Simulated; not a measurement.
Computed with an electronic-structure code, DFT PBE, scalar-relativistic, plane waves, PAW. All cells share a 420 eV cutoff and Γ-centred k meshes spaced at most about 0.3 Å⁻¹ (about 0.25 or finer for metals, 2π included). Spin is collinear.

Each guess is relaxed in cell and atoms at zero pressure, on a coarse mesh first where it starts far from rest and then on a converged one. The steps can't lower the symmetry of the start, but it can rise. Energies are static (0 K, no zero-point motion).

Two unrelaxed guesses for GdAl₂N₃:

A. (collinear spin from parallel moments)

Space group P4/mmm (No. 123). a = 3.836 Å, b = 3.836 Å, c = 4.470 Å, α = 90.00°, β = 90.00°, γ = 90.00°
```tsv
atom	site	symmetry	x	y	z
Gd	1b	4/mmm	0.0000	0.0000	0.5000
Al	2e	mmm.	0.0000	0.5000	0.5000
N	2f	mmm.	0.0000	0.5000	0.0000
N	1a	4/mmm	0.0000	0.0000	0.0000
```

B. (collinear spin from parallel moments)

Space group R-3m:H (No. 166). a = 5.193 Å, b = 5.193 Å, c = 10.963 Å, α = 90.00°, β = 90.00°, γ = 120.00°
```csv
atom,site,symmetry,x,y,z
Gd,3a,-3m,0.0000,0.0000,0.0000
Al,6c,3m,0.3333,0.6667,0.2965
N,9d,.2/m,0.1667,0.3333,0.8333
```

Question: Which guess leads to the lower structure, and by how much?

Answer: B ends lower, by 1.03 eV/atom. A: P4/mmm at 11.0 Å³/atom → P4/mmm at 36.0 Å³/atom; B: R-3m at 14.2 Å³/atom → R-3m at 18.1 Å³/atom. Counting N atoms around Al and Gd (those within 1.25 times the shortest such distance or 1.15 times the sum of covalent radii, 1.27 where that leaves under three), the end of A has Gd 2, Al 2 and the end of B has Gd 6, Al 3. End of A. Conventional cell: a = 7.708 Å, c = 3.639 Å. Gd has 2 N at 1.82 Å; Al is surrounded by 2 N at 1.82 Å; N on a site of symmetry mmm has 2 Al at 1.82 Å; 1 more site not described. End of B. Conventional cell: a = 5.772 Å, c = 11.299 Å. Gd is surrounded by 6 N at 2.51 Å and 2 Al at 2.63 Å; Al has 3 N at 1.83 Å and 1 Gd at 2.63 Å; N is surrounded by 2 Al at 1.83 Å and 2 Gd at 2.51 Å.

Ends held by symmetry can be saddle points. Neither end is the lowest form computed: that has space group P6/mmm (No. 191) and lies 8 meV/atom below the better end. The 4f shell of Gd is treated without a Hubbard U, which places its levels poorly. Another magnetic order may lie lower. Some structure types and database cells were kept out of the candidates from the start, so a known form may be missing.
